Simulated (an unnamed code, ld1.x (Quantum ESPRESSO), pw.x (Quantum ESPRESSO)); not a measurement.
From atom to crystal: TM potential for beryllium

ld1.x (Quantum ESPRESSO) 7.5 input, shortened:

```
&input
   title='Be', zed=4., rel=1, dft='PBESOL', iswitch=3,
   config='[He] 2s0.5 2p0'
 /
 &inputp
   pseudotype=2, tm=.true., lloc=1,
   nlcc=.false.
 /
2
2S  1  0   0.50   0.00  1.45  1.45  0.0
2P  2  1   0.00   0.00  3.70  3.70  0.0
 &test
   configts(1)='2s0.5 2p0'
 /
```

Atomic tests: cutoffs needed: 8 Ry and 15 Ry (the cutoffs (Ry, on a coarse ladder) from which the occupation-weighted sum of valence levels, in a spherical-Bessel basis at the reference potential, stays within 10 and 1 mRy of its value at 400 Ry); ghost test: no extra level below or beside the all-electron valence levels (s, p, d, f tested) (spherical-Bessel basis up to 400 Ry, 20 bohr box); largest excitation error: +176 meV (all-electron minus pseudo) for 2s0 2p2, out of 6 test configurations.

Crystal test: sc Be in pw.x 7.5, no spin, 15³ k-points, Fermi–Dirac smearing 0.01 Ry, cutoffs 35/140 Ry. The reference is all-electron LAPW (unnamed code) with the same functional, mesh and smearing; V0 and B0 come from Birch–Murnaghan fits to the pressures at five volumes. Errors are pseudo minus all-electron; Δ is the rms difference of the E(V) curves that follow from these fits, minima aligned, over ±6 % about the mean V0. Mesh and smearing are coarse, so the numbers serve the comparison and aren't converged zero-temperature values; the lattice is a test structure that the element need not adopt.

All-electron: a0 = 2.166 Å (V0 = 10.16 Å³/atom), B0 = 76.1 GPa.

**Question.** How far does the potential miss the all-electron equation of state?

**Answer.** mean pressure error (GPa): +23.45. The pressure does not cross zero within the volumes sampled, so no fit is given. The largest radius (3.70 bohr) exceeds half the bond length (2.04 bohr), so the spheres overlap, which is one possible source of error among others. This is a poor potential for the solid.

```
V (Å³/atom)  P all-electron (GPa)  P pseudo (GPa)
      9.549                  5.22           30.17
      9.801                  2.90           27.03
     10.052                  0.82           24.21
     10.303                 -1.04           21.67
     10.555                 -2.73           19.36
```

**Question.** At the middle volume, how do free energy and pressure move when the wave cutoff is lowered (ecutrho kept at four times it)?

**Answer.**

```json
{"cutoff (Ry)": "16", "shift of F (meV/atom)": "+10.3", "shift of P (GPa)": "-0.25"}
{"cutoff (Ry)": "21", "shift of F (meV/atom)": "+6.6", "shift of P (GPa)": "+0.18"}
{"cutoff (Ry)": "28", "shift of F (meV/atom)": "+4.0", "shift of P (GPa)": "+0.02"}
```

The run at the middle volume (120 k-points, 5 iterations) took about 1 s on one core of a shared host (Neoverse-V1, 32 threads, 247 GiB, load 19).
